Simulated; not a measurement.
# Ca (diamond type): a single-point run

Aim: a sound single-point run of Ca (diamond type). The structure is shown as the input types it.

This is Ca in the diamond structure; at room conditions it is fcc.

Computed with an electronic-structure code (DFT, PBEsol, all-electron LAPW, scalar-relativistic, unless a step's input says otherwise).

1 further run of the same task is left out (it didn't finish).

**1. The system as given**

The structure is cubic, space group Fd-3m (No. 227). Conventional cell: a = 8.423 Å, b = 8.423 Å, c = 8.423 Å, α = 90.00°, β = 90.00°, γ = 90.00°. Ca (site symmetry -43m) is surrounded by 4 Ca at 3.65 Å.

Structure file:

```
CELL_PARAMETERS angstrom
0.00000 4.21138 4.21138
4.21138 0.00000 4.21138
4.21138 4.21138 0.00000
ATOMIC_POSITIONS crystal
Ca 0.87500 0.87500 0.87500
Ca 0.12500 0.12500 0.12500
```

**2. The calculation**

input.yaml reads:

```yaml
crystal:
  lattice:
    - [0.0, 4.2113832702, 4.2113832702]
    - [4.2113832702, 0.0, 4.2113832702]
    - [4.2113832702, 4.2113832702, 0.0]
  atoms:
    - { symbol: Ca, position: [-0.125, -0.125, -0.125] }
    - { symbol: Ca, position: [0.125, 0.125, 0.125] }
kpoints:
  mp_grid: { grid: [1, 1, 1] }
  band_path:
    path:
      - [0.0, 0.0, 0.0]
      - [0.5, 0.0, 0.5]
      - [0.625, 0.25, 0.625]
      - [0.375, 0.375, 0.75]
      - [0.0, 0.0, 0.0]
      - [0.5, 0.5, 0.5]
      - [0.5, 0.25, 0.75]
      - [0.5, 0.0, 0.5]
    npoints: 14
scf:
  occupations: { method: fermi_dirac, width: 0.05 }
  max_iter: 60
hamiltonian:
  xc: pbesol
  pseudopotentials: { kind: all_electron, lapw: { basis_error: 0.001 } }
output:
  forces: true
  stress: true
  eigenvalues: true
  populations: true
```

Started as:

```
> dft run input.yaml --threads 1 --pin off --max-ram 2048MiB --backend cpu --events-out ev --progress --plain --runs-dir out
```

Q: Will this input give a usable result? If not, why, and what should change?

This run ends as converged. Convergence says nothing about whether the input makes sense.

The suspect setting: kpoints.mp_grid.grid is [1, 1, 1]. The zone is sampled at a single point, which suits only large cells or molecules.

Run again and compare: set kpoints.mp_grid.grid to [9, 9, 9].

Run times: of two timed runs behind this (inputs of 2 atoms), the shorter took 8.3 s of wall time and the longer 10 s, on one thread of Arm Neoverse V1. The hosts were shared, and the program was a development build.
